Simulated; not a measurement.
The computed numbers are results of PBE, scalar-relativistic (collinear spin) in a plane-wave PAW code at 420 eV, Γ-centred 12×12×8 mesh, 0.05 eV Gaussian smearing. The datasets are the program's generated set soft_2.

The calculation on XP2, where X is one element, gave:

* Space group: P-3m1 (No. 164)
* Conventional cell: a = 3.008 Å, b = 3.008 Å, c = 4.790 Å, α = 90.00°, β = 90.00°, γ = 120.00°
* Volume: 12.51 Å³/atom
* Band gap: zero (metallic)
* Density of states at the Fermi level: 0.54 states/(eV·atom)
* Magnetic state: ferromagnetic
* Site spin moments: X 1.26 μB
* Spin moment of the cell: 1.21 μB
* Bader charges: X 0.38; P -0.19 e
* Formation energy from the elements (0 K, uncorrected): -0.15 eV/atom
* Bulk modulus (Birch–Murnaghan): 135 GPa

Sites: X on 1a, P on 2d.

Task: Which element is X?
A. Ni
B. Fe
C. Co
D. Mn

Result: B. X is Fe, so the compound is FeP2.

The cell came from substitution into a structure type; no database entry of this phase was matched, which doesn't show that none exists.

The moments change along the equation of state, so B0 holds a magnetic softening and is less sure. The run wasn't fully tested for a lower electronic state. Site moments are of spin, integrated over atomic spheres. The moments were started parallel, and the real magnetic order may be another.

Timing: 8 of the runs behind this (inputs of 3 atoms) took 26 to 31 s of wall time each (median 28 s), on 2 threads of Arm Neoverse V2. Launch command: `dft run input.yaml --threads 2 --pin off --max-ram 2662MiB --backend cpu --events-out ev --progress --plain --runs-dir out`. The hosts were shared, so the times are rough. The program was a development build.
